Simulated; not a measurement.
Put Mg₂Si₃N₃ in P3m1 (No. 156): Mg on 1b and 1c; Si on 1c, 1b and 1c; N on 1b, 1c and 1b. The guess for Mg₂Si₃N₃ was proposed by analogy with related compounds.

The calculation used DFT PBE, scalar-relativistic, plane waves, PAW. Cutoff 420 eV, Γ-centred mesh, Gaussian smearing, no spin polarisation.

Energies over the elements count from the elements' standard structures at the same level (N₂ as a molecule), with no fitted energy shifts.

Problem. Give the relaxed lattice parameters and positions.

Solution.

Space group P3m1 (No. 156). a = 3.108 Å, b = 3.108 Å, c = 12.513 Å, α = 90.00°, β = 90.00°, γ = 120.00°
```csv
atom,site,symmetry,x,y,z
Mg,1b,3m.,0.3333,0.6667,0.0623
Mg,1c,3m.,0.6667,0.3333,0.2693
Si,1c,3m.,0.6667,0.3333,0.8914
Si,1b,3m.,0.3333,0.6667,0.4972
Si,1c,3m.,0.6667,0.3333,0.7085
N,1b,3m.,0.3333,0.6667,0.2161
N,1c,3m.,0.6667,0.3333,0.4627
N,1b,3m.,0.3333,0.6667,0.6425
```

Mg on its first site is surrounded by 1 N at 1.92 Å; around Mg on its second site lie 3 N at 1.91 Å and 1 N at 2.42 Å; Si on its first site has 1 Si at 2.29 Å; N on its first site is surrounded by 4 Mg at 1.91–1.92 Å; 4 more sites not described. Another local minimum with the same sites may exist.

Problem. And its energy and gap?

Solution. The energy over the elements is −0.11 eV/atom and the gap on the 12×12×4 mesh of the 8-atom cell is 0 eV (a metal).

The last run used Gaussian smearing of 0.10 eV. An odd number of electrons in the primitive cell allows no gap without spin; a larger cell or a magnetic state could open one. A structure relaxed within its symmetry needn't be a true minimum. Another cell of the same search, in Cm, lies 0.34 eV/atom lower, so this cell isn't the stable form at this level.

Wall time of the runs with 8 atoms in the input, where recorded: PBE single point (2 runs), 16 to 18 s each; PBE cell relaxation (3 runs), 48 s to 2.2 min each. They ran on one thread of Intel Xeon Platinum 8375C (Ice Lake). Launch command: `dft run input.yaml --threads 1 --pin off --max-ram 2560MiB --backend cpu --events-out ev --progress --plain --runs-dir out`. Each time covers all that its run computed. The hosts were shared, so the times are rough. The program was a development build.
